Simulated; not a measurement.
An input:

```yaml
crystal:
  lattice:
    - [-1.4058358675, 1.4058358675, 1.4058358675]
    - [1.4058358675, -1.4058358675, 1.4058358675]
    - [1.4058358675, 1.4058358675, -1.4058358675]
  atoms:
    - { symbol: Co, position: [0.0, 0.0, 0.0], spin: 1.826, spin_axis: [0, 0, 1] }
hamiltonian:
  xc: pbe
  pseudopotentials:
    kind: paw_fr
    paw:
      Co: "pseudopotentials/Co.paw"
basis:
  ecutwfc: 420
  fft_grid_basis: typed
kpoints:
  mp_grid: { grid: [16, 16, 16], shift: [0, 0, 0] }
magnetization:
  noncollinear: true
  spin_orbit: true
scf:
  occupations: { method: fermi_dirac, width: 0.05 }
```

Terminal output

```
Engine: dft, x86_64-unknown-linux-gnu
Pseudopotentials: kind: paw_fr
Pseudopotential: Co, paw_fr, valence charge 17, recommended cutoff 420 eV (normal) 
Functional definition: PBE
  parameter kappa = 0.804
  parameter beta = 0.06672455060314922
  exchange = pbe_x(kappa = kappa, mu = beta*pi^2/3)
  correlation = pbe_c(beta = beta)
Crystal: 1 atoms, lattice volume = 11.114 Å³
Basis set: ecut = 420 eV, 225 PW (Γ)
Bands: 26, of which v1, the nominal top of the filled ones, is band 17 counted from 1 (16 counted from 0)
Symmetry: 8 space group operations + 8 with time reversal
Magnetic group: BNS 139.537 (UNI 1197), of the structure as read, at distance tolerance 2.2e-5 Å
k-points: 349 of 4096 (time reversal used)
Projection manifold: j_resolved (fully-relativistic pseudo-atomic orbitals)
Non-local potential: Co, projectors of the file, l = 0: 3, l = 1: 4, l = 2: 6, l = 3: 2
PAW form: soft (Blöchl's): semilocal exchange-correlation on the pseudo side does not see the compensation charge
PAW one-centre angular grid: Co, 590 points (default); XC on 64 Gauss nodes
Initial density: superposition of atomic densities (chi_scale 0.1, normalization cell)
Starting moments: Σ|m| = 1.826 μB on 1 of 1 site
Initial wavefunctions: pseudopotential atomic-orbital guess
Functional: x = pbe(κ = 0.804, μ = 0.2195149727645171), c = pbe(β = 0.06672455060314922)
iter 1 solved again at ethr=5.42e-4 eV; its pass at ethr=3.10e-3 eV (dr2=9.21e-2 eV) is discarded
SCF iter   1: F=—  HF=-5126.211955 eV  |F-HF|=—  |Δ(HF+E_count)|=         —  Δρ=7.31e-2  dr2=9.42e-2  dr2_m=1.36e-1  ethr=5.42e-4  |M|=1.72e0 ∫|m|=1.75e0 μB  |m|>n=0.0e0 m-floor=0.0e0 τ_xc=0.0e0 mc-row=0.0e0  β_m=1.00  ⟨swp⟩=1.7  Hψ=55571  notcnv=0
SCF iter   2: F=—  HF=-5126.231162 eV  |F-HF|=—  |Δ(HF+E_count)|=   1.92e-2  Δρ=1.78e-2  dr2=4.67e-3  dr2_m=8.10e-3  ethr=5.42e-4  |M|=1.70e0 ∫|m|=1.80e0 μB  |m|>n=0.0e0 m-floor=0.0e0 τ_xc=3.3e-4 mc-row=0.0e0  β_m=1.00  ⟨swp⟩=2.8  Hψ=18476  notcnv=0  defer=8
SCF iter   3: F=—  HF=-5126.258875 eV  |F-HF|=—  |Δ(HF+E_count)|=   2.77e-2  Δρ=1.30e-2  dr2=4.19e-3  dr2_m=1.81e-3  ethr=2.75e-5  |M|=1.71e0 ∫|m|=1.83e0 μB  |m|>n=0.0e0 m-floor=0.0e0 τ_xc=5.4e-4 mc-row=0.0e0  β_m=1.00  ⟨swp⟩=2.0  Hψ=19112  notcnv=0  defer=354
SCF iter   4: F=—  HF=-5126.281060 eV  |F-HF|=—  |Δ(HF+E_count)|=   2.22e-2  Δρ=4.89e-3  dr2=1.49e-3  dr2_m=3.74e-4  ethr=2.46e-5  |M|=1.72e0 ∫|m|=1.85e0 μB  |m|>n=0.0e0 m-floor=0.0e0 τ_xc=7.1e-4 mc-row=0.0e0  β_m=1.00  ⟨swp⟩=2.0  Hψ=17109  notcnv=0  defer=388
SCF iter   5: F=—  HF=-5126.297279 eV  |F-HF|=—  |Δ(HF+E_count)|=   1.62e-2  Δρ=4.21e-3  dr2=2.18e-4  dr2_m=4.59e-4  ethr=8.74e-6  |M|=1.73e0 ∫|m|=1.86e0 μB  |m|>n=0.0e0 m-floor=0.0e0 τ_xc=8.5e-4 mc-row=0.0e0  β_m=1.00  ⟨swp⟩=2.0  Hψ=12128  notcnv=0  defer=391
SCF iter   6: F=—  HF=-5126.306096 eV  |F-HF|=—  |Δ(HF+E_count)|=   8.82e-3  Δρ=3.14e-3  dr2=6.27e-5  dr2_m=2.56e-4  ethr=1.28e-6  |M|=1.74e0 ∫|m|=1.87e0 μB  |m|>n=0.0e0 m-floor=0.0e0 τ_xc=9.7e-4 mc-row=0.0e0  β_m=1.00  ⟨swp⟩=2.0  Hψ=13942  notcnv=0  defer=391
SCF iter   7: F=—  HF=-5126.311297 eV  |F-HF|=—  |Δ(HF+E_count)|=   5.20e-3  Δρ=2.62e-3  dr2=1.67e-5  dr2_m=1.78e-4  ethr=3.69e-7  |M|=1.74e0 ∫|m|=1.88e0 μB  |m|>n=0.0e0 m-floor=0.0e0 τ_xc=1.1e-3 mc-row=0.0e0  β_m=0.30  ⟨swp⟩=2.0  Hψ=14480  notcnv=0  defer=391
Mixer restart at iter 7: flushing history
spin-set hold released at iteration 7 (site moments contracting): the magnetisation degrees of freedom join the quasi-Newton model from the next iteration; the mixer history was flushed
SCF iter   8: F=—  HF=-5126.314883 eV  |F-HF|=—  |Δ(HF+E_count)|=   3.59e-3  Δρ=3.61e-3  dr2=1.52e-5  dr2_m=3.34e-4  ethr=9.85e-8  |M|=1.75e0 ∫|m|=1.88e0 μB  |m|>n=0.0e0 m-floor=0.0e0 τ_xc=1.1e-3 mc-row=0.0e0  β_m=0.61  ⟨swp⟩=2.0  Hψ=14322  notcnv=0  defer=391
SCF iter   9: F=—  HF=-5126.319084 eV  |F-HF|=—  |Δ(HF+E_count)|=   4.20e-3  Δρ=3.71e-3  dr2=1.08e-4  dr2_m=3.51e-4  ethr=8.93e-8  |M|=1.77e0 ∫|m|=1.91e0 μB  |m|>n=0.0e0 m-floor=0.0e0 τ_xc=1.4e-3 mc-row=0.0e0  β_m=0.82  ⟨swp⟩=3.0  Hψ=17738  notcnv=0  defer=401
SCF iter  10: F=—  HF=-5126.319714 eV  |F-HF|=—  |Δ(HF+E_count)|=   6.30e-4  Δρ=6.61e-3  dr2=2.57e-3  dr2_m=6.00e-6  ethr=8.93e-8  |M|=1.77e0 ∫|m|=1.91e0 μB  |m|>n=0.0e0 m-floor=0.0e0 τ_xc=1.5e-3 mc-row=0.0e0  β_m=0.55  ⟨swp⟩=3.1  Hψ=20669  notcnv=0  defer=478  recentre
SCF iter  11: F=—  HF=-5126.319134 eV  |F-HF|=—  |Δ(HF+E_count)|=   5.80e-4  Δρ=1.87e-4  dr2=1.80e-7  dr2_m=8.93e-7  ethr=8.93e-8  |M|=1.77e0 ∫|m|=1.91e0 μB  |m|>n=0.0e0 m-floor=0.0e0 τ_xc=1.5e-3 mc-row=0.0e0  β_m=0.77  ⟨swp⟩=3.1  Hψ=19761  notcnv=0  defer=558
SCF iter  12: F=—  HF=-5126.319135 eV  |F-HF|=—  |Δ(HF+E_count)|=   1.02e-6  Δρ=5.57e-5  dr2=7.83e-8  dr2_m=7.98e-8  ethr=5.88e-10  |M|=1.77e0 ∫|m|=1.91e0 μB  |m|>n=0.0e0 m-floor=0.0e0 τ_xc=1.5e-3 mc-row=0.0e0  β_m=0.89  ⟨swp⟩=2.9  Hψ=18340  notcnv=0
SCF iter  13: F=-5126.319136 eV  HF=-5126.319136 eV  |F-HF|=8.94e-10  |Δ(HF+E_count)|=   1.73e-7  Δρ=9.44e-6  dr2=3.77e-9  dr2_m=2.31e-9  ethr=4.61e-10  |M|=1.77e0 ∫|m|=1.91e0 μB  |m|>n=0.0e0 m-floor=0.0e0 τ_xc=1.5e-3 mc-row=0.0e0  ⟨swp⟩=2.1  Hψ=16496  notcnv=0
SCF 1 converged in 13 iterations: F = -5126.319136 eV  dr2 = 3.77e-9
SCF converged after 13 iterations
Magnetization: |M| = 1.7720 μB,  M = (+0.0000, +0.0000, +1.7720) μB
Absolute magnetization: 1.9128 μB (∫|m|, with the PAW one-centre terms)
  site 0: m = (-0.0000, -0.0000, +1.8372) μB, |m| = 1.8372 μB  (R = 1.00 Å)
Free energy (F): -5126.319136 eV
Harris-Foulkes:  -5126.319136 eV  (|F-HF|=8.94e-10)
Internal energy: -5126.305630 eV  (E = F + TS)
E sigma→0 (E₀):  -5126.312383 eV
Entropy (-TS):   -0.013506 eV (-13.506 meV/atom)
Fermi energy:    18.537136 eV
--- Per-component energies (eV) ---
  E_band       = -253.003299
  E_kinetic    = 452.484494
  E_local      = -2865.098633  (includes V_loc(G=0)·N_el)
  E_nonlocal   = 454.319662
  E_hartree    = 1199.129686
  E_xc         = -158.715597
  E_vxc        = -204.788120  (∫ρ·V_xc dr)
  E_paw        = -1515.248011  (= ΣΔE_a)
  E_vpaw       = -488.184316  (= ΣTr[D̂ρ^β])
  E_aug_tail   = 0.000082  (compensation charges beyond the density's cutoff)
  E_ewald      = -2693.177314
  E_smearing   = -0.013506  (= −TS)
  E_closure    = -0.000000  (closes the sum)
  Σ components = -5126.319136   (vs F -5126.319136, Δ=0.00e0)
```

Launched by

```sh
dft run input.yaml --threads 1 --pin off --max-ram 3584MiB --backend cpu --events-out ev --progress --plain --runs-dir out
```

On 1 thread of Intel(R) Xeon(R) Platinum 8259CL CPU @ 2.50GHz (Skylake/Cascade Lake) (shared host) this took about 48 s of wall time and 47 s of CPU time.
